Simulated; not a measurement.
Method: DFT PBE, scalar-relativistic, plane waves, PAW. Settings: cutoff 420 eV, Γ-centred meshes spaced at most about 0.3 Å⁻¹, and about 0.25 Å⁻¹ or finer for metals (2π included), Gaussian smearing. No spin polarisation.

Each guess is relaxed in cell and atoms at zero pressure, on a coarse mesh first where it starts far from rest and then on a converged one. The steps can't lower the symmetry of the start, but it can rise. Energies are static (0 K, no zero-point motion).

Two unrelaxed guesses for Si4Ru:

A.

```
Si Ru
1.0
    -2.66546    2.66546    2.66546
     2.66546   -2.66546    2.66546
     2.66546    2.66546   -2.66546
Si Ru
4 1
Direct
  0.00000 0.00000 0.50000
  0.00000 0.50000 0.00000
  0.50000 0.00000 0.00000
  0.50000 0.50000 0.50000
  0.00000 0.00000 0.00000
```

B.

```
Si Ru
1.0
    -2.87867    2.87867    2.87867
     2.87867   -2.87867    2.87867
     2.87867    2.87867   -2.87867
Si Ru
4 1
Direct
  0.34400 0.34400 0.34400
  0.65600 0.00000 0.00000
  0.00000 0.00000 0.65600
  0.00000 0.65600 0.00000
  0.00000 0.00000 0.00000
```

Problem. Where do they end, and which end is lower?

Solution. Both fall into one structure. A: Im-3m at 15.1 Å³/atom → Im-3m at 16.7 Å³/atom; B: I-43m at 19.1 Å³/atom → Im-3m at 16.7 Å³/atom. Conventional cell: a = 5.508 Å. Around Si lie 2 Ru at 2.39 Å and 6 Si at 2.75 Å; Ru has 8 Si at 2.39 Å.

```cif
data_structure
_symmetry_space_group_name_H-M 'Im-3m'
_symmetry_Int_Tables_number 229
_cell_length_a 5.5084
_cell_length_b 5.5084
_cell_length_c 5.5084
_cell_angle_alpha 90.000
_cell_angle_beta 90.000
_cell_angle_gamma 90.000
_cell_volume 167.14
loop_
_atom_site_label
_atom_site_type_symbol
_atom_site_symmetry_multiplicity
_atom_site_Wyckoff_symbol
_atom_site_fract_x
_atom_site_fract_y
_atom_site_fract_z
_atom_site_occupancy
Si1 Si 8 c 0.25000 0.25000 0.25000 1
Ru1 Ru 2 a 0.00000 0.00000 0.00000 1
```

Ends held by symmetry can be saddle points. This end isn't the lowest form computed: that has space group P4/mmm (No. 123) and lies 0.48 eV/atom below it. Even the lowest of the cells shown lies +0.28 eV/atom against the elements. Some structure types and database cells were kept out of the candidates from the start, so a known form may be missing.
